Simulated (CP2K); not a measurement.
TiAs:

```
Ti As
1.0
     4.07516    0.00000    0.00000
     2.03758    3.52919    0.00000
     2.03758    1.17640    3.32735
Ti As
1 1
Cartesian
  0.0000 0.0000 0.0000
  6.1127 3.5292 2.4955
```

The cell was built by a generator and needn't be a form met in nature.

Base run:

- Program: CP2K 2026.2
- Functional: PBE
- Potentials or basis: POTENTIAL_UZH Ti GTH-PBE-q12, As GTH-PBE-q5; TZVP-MOLOPT-PBE-GTH basis
- Density cutoff: 6123 eV
- k mesh: 8 × 8 × 8
- Occupations: fermi-dirac, width 0.05 eV
- Spin: no spin polarisation

Its results: band gap on the k mesh none (metal or under the smearing width); pressure 0.7 GPa.

**Question.** The run is repeated on the same cell with these changes: functional from PBE to PBEsol; ngrids from 5 to 4. What comes out?

**Answer.** Band gap on the k mesh none (metal or under the smearing width); pressure -1.4 GPa.

Caveats: the basis of atomic orbitals isn't converged, which shifts pressures, moduli and gaps; the potentials were made for another functional, which shifts forces and pressure (some runs).

Not every run made on this cell is shown here.

Wall-clock times with 2 atoms in the input: PBEsol band structure, 38 s; PBE single point, 42 s. They ran on one thread of Arm Neoverse V2. Launch command of the longer: `OMP_NUM_THREADS=1 cp2k.psmp -i tias_scf.inp -o tias_scf.out`. This isn't a like-for-like benchmark. The hosts were shared with other jobs, which can slow a run.
